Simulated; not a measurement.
Computed with DFT PBE, scalar-relativistic, plane waves, PAW. All cells share a 420 eV cutoff and Γ-centred k meshes spaced about 0.3 Å⁻¹ or finer (0.25 for metals, 2π included). No spin polarisation.

All energies are static (0 K, no zero-point motion).

Two relaxed structures of GaAs2:

A. Space group P-3m1 (No. 164), trigonal, a = 3.806 Å, c = 4.819 Å. Ga has 6 As at 2.73 Å; As is surrounded by 3 As at 2.71 Å and 3 Ga at 2.73 Å.

B. Space group I4_122 (No. 98), tetragonal, a = 7.812 Å, c = 4.816 Å. Ga has 4 As at 2.69 Å; As is surrounded by 2 As at 2.50 Å and 2 Ga at 2.69 Å.

Question: Which would you expect to be lower, and how large is the difference?

Answer: B is lower, by 76 meV/atom. A has the cadmium iodide type, space group P-3m1 (No. 164), 20.2 Å³/atom and no gap on its mesh; B has space group I4_122 (No. 98), 24.5 Å³/atom and no gap. Counting As atoms around Ga (those within 1.25 times the shortest such distance or 1.15 times the sum of covalent radii, 1.27 where that leaves under three), A has Ga 6 and B has Ga 4. B holds As–As chains (shortest 2.50 Å); in A the shortest As–As distance is 2.71 Å, near bonding range too. The lower one is the more open, so pressure narrows the difference. Both come from trial cells of a structure search, whose lowest cell (P-3m1, 25.5 Å³/atom) lies 17 meV/atom below the lower of the two.

In P-3m1 an odd number of electrons in the primitive cell allows no gap without spin; a larger cell or a magnetic state could open one. Cells relaxed within their symmetry can be saddle points. Some structure types and database cells were kept out of the candidates from the start, so a known form may be missing.

Run times: 3 of the runs behind this (PBE cell relaxation; inputs of 3 to 6 atoms) took 57 s to 3.2 min of wall time each, on one thread of Intel Xeon Platinum 8488C (Sapphire Rapids). Launch command: `dft run input.yaml --threads 1 --pin off --max-ram 2560MiB --backend cpu --events-out ev --progress --plain --runs-dir out`. The hosts were shared, and the program was a development build.
